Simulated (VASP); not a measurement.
## Cr: single point with PBEsol

Cr:

```
Cr
1.0
     2.46857    0.00000    0.00000
    -1.23429    2.13785    0.00000
     0.00000    0.00000    8.69381
Cr
4
Direct
  0.00000 0.00000 0.00000
  0.00000 0.00000 0.50000
  0.33333 0.66667 0.75000
  0.66667 0.33333 0.25000
```

The cell was built by a generator and needn't be a form met in nature.

| Item | Value |
| --- | --- |
| Program | VASP 6.6.1 |
| Task | single point |
| Functional | PBEsol |
| Potentials or basis | VASP PAW PBE potentials, release 64 (Cr_pv) |
| Cutoff | 520 eV |
| k mesh | 21 × 21 × 6 |
| Occupations | gaussian, width 0.1 eV |
| Spin | no spin polarisation |
| Dipole correction | no |
| Further INCAR settings | ALGO = Fast; EDIFF = 1e-07; NBANDS = 32 |

| Property | Result |
| --- | --- |
| Pressure | -0.5 GPa |
| Band gap on the k mesh | none (metal or under the smearing width) |

Stress tensor (GPa, compression positive):
```
-0.56  0.00  0.00
 0.00 -0.56  0.00
 0.00  0.00 -0.43
```

Levels at points of the mesh, in eV from the Fermi level:
```
           k point  band 20  band 21  band 22  band 23  band 24  band 25  band 26  band 27  band 28  band 29
(0.00, 0.00, 0.00)    -0.48    -0.48    -0.38    -0.38    -0.21    -0.21    -0.09    -0.09    -0.03     1.18
(0.00, 0.00, 0.50)    -0.98    -0.40    -0.40    -0.40    -0.40    -0.19    -0.19    -0.19    -0.19     1.37
```

Wall time 3.1 min on 1 thread of Intel(R) Xeon(R) 6975P-C (Granite Rapids) (shared host), peak memory 0.3 GiB.

Caveat: the PAW data sets were made with another functional, which shifts forces and pressure a little; the run has no spin polarisation. Spin polarisation is off, so any magnetic state and its effect on volume and gap are missing.
